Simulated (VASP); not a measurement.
# TiAl: relaxation of the cell

TiAl, Pm-3m (no. 221), 2 atoms in the cell. PBEsol; PAW potentials Ti_sv_GW, Al_GW (PBE set).

What the run is for: choice of potentials; Relaxation passes: 2.

## Input

INCAR.step1:
```
  ALGO = Normal
  EDIFF = 1E-7
  EDIFFG = -0.005
  ENCUT = 580
  GGA = PS
  GGA_COMPAT = False
  IBRION = 2
  ISIF = 3
  ISMEAR = 1
  LASPH = True
  LCHARG = False
  LREAL = False
  LWAVE = False
  NELM = 120
  NELMIN = 4
  NSW = 60
  PREC = Accurate
  SIGMA = 0.1
```

INCAR.step3, as INCAR.step1 but for:
```
- EDIFFG = -0.005
- IBRION = 2
- ISIF = 3
- NELMIN = 4
- NSW = 60
+ ISIF = 2
```

KPOINTS:
```
k-points
0
Gamma
  10 10 10
```

POSCAR.step1:
```
TiAl
1.0
    3.1790640000      0.0000000000      0.0000000000
    0.0000000000      3.1790640000      0.0000000000
    0.0000000000      0.0000000000      3.1790640000
Ti Al
1 1
Direct
    0.0000000000      0.0000000000      0.0000000000
    0.5000000000      0.5000000000      0.5000000000
```

Commands (each step's output is kept before the next begins):
```
cat potpaw_PBE.64/Ti_sv_GW/POTCAR potpaw_PBE.64/Al_GW/POTCAR > POTCAR
cp INCAR.step1 INCAR
cp POSCAR.step1 POSCAR
mpirun -np 1 vasp_std > vasp.out
cp CONTCAR POSCAR
mpirun -np 1 vasp_std > vasp.out
cp CONTCAR POSCAR
cp INCAR.step3 INCAR
mpirun -np 1 vasp_std > vasp.out
```

## Result

- Volume (A^3): 31.258
- Pressure left (GPa): -0.03
- Ionic steps: 4
- SCF steps in all: 58

Ionic steps (each pass sets up its plane waves anew for its first cell):

| Pass | Step | Energy (eV) | Volume (A^3/atom) | Pressure (GPa) | SCF steps |
|---|---|---|---|---|---|
| 1 | 1 | -15.19453 | 16.0645 | -3.15 | 14 |
| 1 | 2 | -15.19918 | 15.3409 | 2.34 | 9 |
| 1 | 3 | -15.20333 | 15.6290 | 0.00 | 9 |
| 2 | 4 | -15.19975 | 15.6290 | -0.03 | 13 |

The volume after each pass is 15.6290, 15.6290 A^3/atom.

VASP 6.6.1 took 99 s on 1 core (AMD EPYC 9R45 (Zen 5)), a shared host.
